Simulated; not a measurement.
Ca2Sn, a known structure type with other elements, at an estimated volume

```xyz
12
Lattice="7.3491 0.0000 0.0000 0.0000 5.4260 0.0000 0.0000 0.0000 10.0918" Properties=species:S:1:pos:R:3 pbc="T T T"
Ca    0.2523    1.3565    7.0813
Ca    3.4223    4.0695    2.0354
Ca    3.9269    1.3565    8.0564
Ca    7.0968    4.0695    3.0105
Sn    1.6494    1.3565    3.9012
Sn    2.0251    4.0695    8.9471
Sn    5.3240    1.3565    1.1447
Sn    5.6997    4.0695    6.1906
Ca    1.2780    1.3565    0.6542
Ca    2.3966    4.0695    5.7001
Ca    4.9526    1.3565    4.3918
Ca    6.0711    4.0695    9.4377
```

Single point with r2SCAN, no spin polarisation. Cutoff 500 eV, PAW datasets, 5×6×4 Γ-centred k mesh, fermi-dirac filling (width 0.1031 eV).

Stress: The pressure is -2.7 GPa (compression positive), so with the atoms held at these fractions the cell would first shrink. The principal stresses -4.2, -3.0, -0.9 GPa differ, so its shape would change too.
Formation energy: -0.71 eV an atom against the elements' usual phases (free molecules for gases, crystals otherwise, with no correction for O₂ or N₂), so it is bound against them; other compounds may still compete. Relaxing would lower it.
Forces: The largest is on Sn6 (and as large on other atoms): 0.26 eV/Å, components (-0.10, 0.00, 0.24). It makes 163° with the line to a nearest neighbour, Ca10 at 3.27 Å, pointing away from it.
Charges: Bader charges in e: Ca +1.31, Sn -2.62. In the mean Ca gives up most and Sn takes most.
Electronic structure: It is a metal, with about 0.69 states/eV a cell as the mean within 0.25 eV of the Fermi level.

Origin: a known structure type with other elements, at an estimated volume, so it need not be a known compound.

The run behind this (12 atoms in its input) took 6.7 min on one thread (processor not recorded). The program was a development build.
